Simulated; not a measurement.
Fe on a B site + B on a Fe site in LuFe2B2

Computed with a plane-wave PAW code (scalar-relativistic, PAW set soft_2): PBEsol, collinear spin, 420 eV cutoff, k-mesh 5×5×2 shifted by half a step.

The relaxed host crystal (no gap at this level of theory):

```xyz
5
Lattice="-1.7106 1.7106 4.5624 1.7106 -1.7106 4.5624 1.7106 1.7106 -4.5624" Properties=species:S:1:pos:R:3 pbc="T T T"
Lu    0.0000    0.0000    0.0000
Fe    0.0000    1.7106    2.2812
Fe    1.7106    0.0000    2.2812
B     0.0000    0.0000    3.5393
B     0.0000    0.0000    5.5855
```

Supercell of 20 atoms, rows of the matrix [[-1,1,0],[1,1,2],[1,1,0]] times the cell vectors; Fe on a B site at (0.388, 0.388, 0.000); B on a Fe site at (-0.250, 0.250, -0.500) in fractions of the cell above. Atoms are relaxed at the host's cell, from a start shaken by 0.03 Å near the defect.

Distances from the Fe atom (Å), by shell of the perfect crystal:

```csv
shell,perfect crystal,"relaxed, charge 0"
1 B,2.05,2.17
1 B,2.12,2.17
3 Fe,2.12,2.16 (2.13 to 2.23)
```

```csv
charge,moment of the cell (μB),gap of the cell on the mesh (eV)
0,5.06,0.00
```

At charge 0 the unpaired electrons sit on atoms with moments (μB): 5 Fe of 0.43 to 1.34.

Formation energy of the neutral defect: 2.66 eV; no atoms are exchanged with the outside, so it hangs on no chemical potential.

Caveats: the moment set at the start was not kept; small supercell, so energies and levels can be off by tenths of an eV; one random start near the defect, so other minima are possible; the structure is a trial one, which the measured volume doesn't suit well.

Wall-clock times, where recorded: PBEsol single point (20 atoms), 9.5 s; PBEsol cell relaxation (2 runs, 5 atoms), 32 to 44 s each; PBEsol relaxation (20 atoms), 10 min. They ran on 8 threads of Arm Neoverse V1. Launch command: `dft run input.yaml --threads 8 --pin off --max-ram 14336MiB --backend cpu --events-out ev --progress --plain --runs-dir out`. The times give a sense of scale, and aren't a controlled comparison. The machines were shared, and the program was a development build.
